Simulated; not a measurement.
The calculation used DFT PBE, scalar-relativistic, plane waves, PAW. All cells share a 420 eV cutoff and Γ-centred k meshes spaced about 0.3 Å⁻¹ or finer (0.25 for metals, 2π included). No spin polarisation.

Temperature and zero-point effects are left out.

Two relaxed structures of Tl₂Te:

A.

Space group P-3m1 (No. 164). a = 4.853 Å, b = 4.853 Å, c = 5.681 Å, α = 90.00°, β = 90.00°, γ = 120.00°
```tsv
atom	site	symmetry	x	y	z
Tl	2d	3m.	0.6667	0.3333	0.7958
Te	1b	-3m.	0.0000	0.0000	0.5000
```

B.

Space group Fm-3m (No. 225). a = 7.942 Å, b = 7.942 Å, c = 7.942 Å, α = 90.00°, β = 90.00°, γ = 90.00°
```
atom  site  symmetry       x       y       z
  Tl    8c      -43m  0.2500  0.7500  0.7500
  Te    4b      m-3m  0.5000  0.0000  0.0000
```

Question: Which form is favoured at zero pressure, and by what margin per atom?

Answer: A is lower, by 27 meV/atom. A has space group P-3m1 (No. 164), 38.6 Å³/atom and a gap of 0.16 eV on its mesh; B has the anti-fluorite type, space group Fm-3m (No. 225), 41.7 Å³/atom and a gap of 0.16 eV. Counting Te atoms around Tl (those within 1.25 times the shortest such distance or 1.15 times the sum of covalent radii; the shortest distance is added where it is long for a bond), A has Tl 3 and B has Tl 4 from 3.4 Å. The denser one is the lower, and pressure would at first widen the difference. Both come from trial cells of a structure search. The part of the Crystallography Open Database at hand lists Tl2Te in space group No. 15, which no cell shown has.

Spin–orbit coupling, which can matter for Te and Tl, is left out. Kohn–Sham gaps at this level usually fall short of measured ones. The missing spin–orbit coupling can work the other way here. Small gaps are read on the mesh alone, and bands can cross between its points. With atoms moved at random, A came back. B had no clear such test and can be a saddle point.

Wall time of the runs, where recorded: PBE cell relaxation (2 runs, 3 atoms), 39 to 68 s each on one thread; PBE phonon run, 4.1 min on 3 threads. They ran on Arm Neoverse V1. Launch command of the longest: `dft run input.yaml --threads 3 --pin off --max-ram 7680MiB --backend cpu --events-out ev --progress --plain --runs-dir out`. The times give a sense of scale, and aren't a controlled comparison. The hosts were shared, so the times are rough. The program was a development build.
